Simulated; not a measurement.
## Two states of GdRh

```
Rh Gd
1.0
     3.46763   -0.01386   -0.00402
    -0.01386    3.45826    0.03176
    -0.00450    0.03560    3.83819
Rh Gd
1 1
Direct
  0.98497 0.98139 0.03368
  0.48571 0.51224 0.49402
```

Method: PBE; PAW, plane waves to 420 eV, 5×5×5 Γ-centred mesh, fermi-dirac occupations (width 0.1 eV), atoms fixed.

State A: Gd2 down (collinear spin). State B: no moments (no spin polarisation).

Compare the two self-consistent states.

State A is lower by 3833.5 meV an atom at zero smearing; in free energy at this smearing B lies +3632.4 meV an atom from A.

| state | free energy (meV/atom) | largest moment in a small sphere (μB) | net moment (μB/cell) | gap on mesh (eV) | pressure (GPa) | largest force (eV/Å) |
| --- | --- | --- | --- | --- | --- | --- |
| A | 0.0 | 6.96 | 7.03 | metal | -8.0 | 0.26 |
| B | 3632.4 | 0.00 | 0.00 | metal | -9.2 | 0.28 |

Origin: a cell with some sites substituted, so it need not be a known compound. Caveats: the k mesh is coarse if the cell is a metal; f shells without a U or exact exchange are poorly placed; open f shell without moments.

Run times: of two timed runs behind this (inputs of 2 atoms), the shorter needed 19 s of wall time and the longer 40 s, on one thread (processor not recorded). The program was a development build.
